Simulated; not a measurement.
Theory: DFT PBE, scalar-relativistic, plane waves, PAW, and for the lanthanide a 4f-in-core norm-conserving potential. All cells share a 630 eV cutoff and Γ-centred k meshes spaced at most about 0.3 Å⁻¹ (about 0.25 or finer for metals, 2π included). No spin polarisation.

Each guess is relaxed in cell and atoms at zero pressure, on a coarse mesh first where it starts far from rest and then on a converged one. The steps can't lower the symmetry of the start, but it can rise. Energies are static (0 K, no zero-point motion).

Two unrelaxed guesses for Dy4Au:

A.

```xyz
5
Lattice="-3.2775 3.2775 3.2775 3.2775 -3.2775 3.2775 3.2775 3.2775 -3.2775" Properties=species:S:1:pos:R:3 pbc="T T T"
Dy    1.6387    1.6387    1.6387
Dy    1.6387    1.6387   -1.6387
Dy    1.6387   -1.6387    1.6387
Dy   -1.6387    1.6387    1.6387
Au    0.0000    0.0000    0.0000
```

B.

```xyz
5
Lattice="5.5851 0.0000 0.0000 -2.7925 4.8368 0.0000 0.0000 0.0000 5.1554" Properties=species:S:1:pos:R:3 pbc="T T T"
Dy    2.7925    0.0000    0.0000
Dy   -1.3963    2.4184    0.0000
Dy    1.3963    2.4184    0.0000
Dy    0.0000    0.0000    2.5777
Au    0.0000    0.0000    0.0000
```

**Question.** Where do they end, and which end is lower?

**Answer.** A ends lower, by 154 meV/atom. A: Im-3m at 28.2 Å³/atom → Im-3m at 32.4 Å³/atom; B: P6/mmm at 27.9 Å³/atom → P6/mmm at 36.7 Å³/atom. Counting all near atoms (those within 1.25 times the shortest distance at each site; a plus sign parts nearer from farther groups; a slash parts the counts of unlike sites), the end of A has Dy 2+6, Au 8 and the end of B has Dy 2/6, Au 2+6. End of A. Conventional cell: a = 6.865 Å. Around Dy lie 2 Au at 2.97 Å and 6 Dy at 3.43 Å; around Au lie 8 Dy at 2.97 Å. End of B. Conventional cell: a = 6.329 Å, c = 5.293 Å. Around Dy on a site of symmetry mmm lie 4 Dy at 3.16 Å, 2 Au at 3.16 Å and 4 Dy at 4.13 Å; Dy on a site of symmetry 6/mmm has 2 Au at 2.65 Å and 12 Dy at 4.13 Å; Au is surrounded by 2 Dy at 2.65 Å and 6 Dy at 3.16 Å.

Ends held by symmetry can be saddle points. Even the lowest of the cells shown lies +0.10 eV/atom against the elements. These runs have no spin–orbit coupling, which can matter for Au. Some types were kept out of the candidates beforehand, so the set may lack a known form.

The lanthanide is trivalent by construction, without f bands, f moments or other valences. The reference runs of the other elements, and any phases without the lanthanide, used 420 eV, which shifts energies against them by under 10 meV/atom. The lanthanide's reference is the lowest of its hcp, dhcp and fcc cells.
